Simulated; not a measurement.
Computed with DFT PBE, scalar-relativistic, plane waves, PAW. Settings: cutoff 420 eV, Γ-centred meshes spaced at most about 0.3 Å⁻¹, and about 0.25 Å⁻¹ or finer for metals (2π included), Gaussian smearing. Spin is collinear in cells that carry moments; the others ran without spin or lost their moments.

All energies are static (0 K, no zero-point motion).

Question: Which of these relaxed structures of Co₂BrCl₃ is the lowest in energy?
A.
(no moments)
```xyz
6
Lattice="3.5222 2.0336 6.0085 -3.5222 2.0336 6.0085 0.0000 -4.0671 6.0085" Properties=species:S:1:pos:R:3 pbc="T T T"
Co    0.0000    0.0000    2.3163
Co    0.0000    0.0000   15.7091
Br    0.0000    0.0000    0.0000
Cl    0.0000   -2.0336    3.0042
Cl    1.7611    1.0168    3.0042
Cl   -1.7611    1.0168    3.0042
```

B.
(opposed moments near 2.2 μB)
```xyz
6
Lattice="3.6481 2.1062 6.2058 -3.6481 2.1062 6.2058 0.0000 -4.2124 6.2058" Properties=species:S:1:pos:R:3 pbc="T T T"
Co    0.0000    0.0000    2.3775
Co    0.0000    0.0000   16.2399
Br    0.0000    0.0000    0.0000
Cl    0.0000   -2.1062    3.1029
Cl    1.8240    1.0531    3.1029
Cl   -1.8240    1.0531    3.1029
```

C.
(parallel moments up to 2.5 μB)
```xyz
6
Lattice="4.4054 0.0000 0.0000 0.0000 4.4054 0.0000 0.0000 0.0000 6.2324" Properties=species:S:1:pos:R:3 pbc="T T T"
Co    0.0000    2.2027    1.5212
Co    2.2027    0.0000    4.7112
Br    0.0000    0.0000    3.1162
Cl    2.2027    2.2027    0.0000
Cl    0.0000    0.0000    0.0000
Cl    2.2027    2.2027    3.1162
```

D.
(parallel moments up to 2.3 μB)
```xyz
6
Lattice="4.6134 0.0000 0.0000 0.0000 4.6134 0.0000 0.0000 0.0000 8.6684" Properties=species:S:1:pos:R:3 pbc="T T T"
Co    2.3067    2.3067    7.7791
Co    0.0000    0.0000    0.8423
Br    0.0000    0.0000    3.0953
Cl    2.3067    0.0000    8.6469
Cl    0.0000    2.3067    8.6469
Cl    2.3067    2.3067    5.6630
```

Answer: B. The next of these, D, lies 129 meV/atom higher. Forms: B R-3m; D P4mm; A R-3m; C P-4m2. Counting Br or Cl atoms around Co (for each partner element, those within 1.25 times its shortest distance or 1.15 times the sum of covalent radii, where it is the nearest in units of that sum or under 1.3; a plus sign parts groups by distance over the sum of covalent radii): B has Co 4; D has Co 1+4; A has Co 4; C has Co 8. All come from invented guesses.

Weakly bound directions are ill-defined at this level, which has no dispersion term (P4mm), and this can change margins and order among such cells. In such compounds of Co a zero gap at this level may well be an artefact, since no Hubbard U is applied. Another magnetic order may lie lower. Cells relaxed within their symmetry can be saddle points. Some candidate types were left out of the draw beforehand, so a known form may be missing.
